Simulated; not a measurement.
**Nuclear-site quantities of InH as the cell is scaled**

```
In H
1.0
     0.00000    2.60727    2.60727
     2.60727    0.00000    2.60727
     2.60727    2.60727    0.00000
In H
1 1
Direct
  0.00000 0.00000 0.00000
  0.25000 0.25000 0.25000
```

Atoms are numbered in the order listed.

The cell was built from the zincblende type and relaxed in the same program, and has space group F-43m; it needn't be a known or the stable phase.

No spin–orbit coupling, which matters for the heavy atoms here.

These are results of an electronic-structure code, DFT, PBE, all-electron PAW with datasets made for the crystal, scalar-relativistic, not measurements.

The runs use a Γ-centred 14×14×14 k mesh, Fermi–Dirac smearing of 0.05 eV, cutoff 240 eV (chosen by the program for this cell), no spin polarisation.

The contact density is the mean electron density over the nuclear volume; its changes follow the s electrons' response to bonding and compression. Changes below are taken from the unscaled cell, where it is 1.13303e+06 e/Å³ at In1, 2.43276 e/Å³ at H2.

The datasets are made afresh for each cell, so very small changes are uncertain.

Q: Tabulate the changes with volume.

A: 
```json
{"V/V(cell)": "0.9405", "P (GPa)": "1.9", "Δρ(0) In1 (e/Å³)": "-4.83", "Δρ(0) H2 (e/Å³)": "0.02"}
{"V/V(cell)": "1.0000", "P (GPa)": "0.0", "Δρ(0) In1 (e/Å³)": "0.00", "Δρ(0) H2 (e/Å³)": "0.00"}
{"V/V(cell)": "1.0600", "P (GPa)": "-1.3", "Δρ(0) In1 (e/Å³)": "5.16", "Δρ(0) H2 (e/Å³)": "-0.02"}
```

Timing: 3 timed runs behind this (inputs of 2 atoms) took 8.9 to 13 s of wall time each, on one thread (processor not recorded). The program was a development build.
